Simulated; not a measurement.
## Relaxing AgPt₂

The calculation used an electronic-structure code, DFT PBE, scalar-relativistic, plane waves, PAW. Cutoff 420 eV, Γ-centred k mesh, Gaussian smearing, no spin polarisation in the final step.

AgPt₂ was placed on the sites of a reported ThCu2 cell (P6/mmm, No. 191), with Ag in place of Th, Pt in place of Cu, at a guessed volume.

```
Ag Pt
1.0
     4.13955    0.00000    0.00000
    -2.06977    3.58495    0.00000
     0.00000    0.00000    3.26806
Ag Pt
1 2
Direct
  0.00000 0.00000 0.00000
  0.33333 0.66667 0.50000
  0.66667 0.33333 0.50000
```

Steps on the 6×6×6 mesh (3 atoms). 7 of 7 steps are shown, and the free energy counts from the last. Trial steps that were taken back and renewals of the plane-wave basis can be among the rows.

```csv
step,ΔF (meV/atom),V (Å³/atom),P (GPa)
1,412.7,16.17,25.61
2,187.0,17.67,0.65
3,97.1,17.35,-1.36
4,28.2,16.85,-0.26
5,3.1,16.37,2.67
6,1.2,16.63,-0.23
7,0.0,16.63,-0.07
```

A final relaxation ran on a 12×12×16 mesh. The relaxed crystal, P6/mmm (No. 191):

Space group P6/mmm (No. 191). a = 4.544 Å, b = 4.544 Å, c = 2.787 Å, α = 90.00°, β = 90.00°, γ = 120.00°
```tsv
atom	site	symmetry	x	y	z
Ag	1a	6/mmm	0.0000	0.0000	0.0000
Pt	2d	-6m2	0.3333	0.6667	0.5000
```

```
Volume per atom          : 16.61 Å³
Density                  : 16.60 g/cm³
Energy over the elements : 0.07 eV/atom
Gap on the 12×12×16 mesh : 0 eV (a metal)
```

Formation energies are uncorrected and refer to the elements' standard structures at the same level.

The final run used a 12×12×16 mesh on its 3-atom cell and 0.10 eV smearing. The k mesh leaves about 4 meV/atom of noise in metals. Spin–orbit coupling is left out.

A structure relaxed within its symmetry needn't be a true minimum.

Cost: 3 runs of about 1.7 core-minutes in all, on Intel Xeon Platinum 8259CL (Skylake/Cascade Lake) (shared hosts).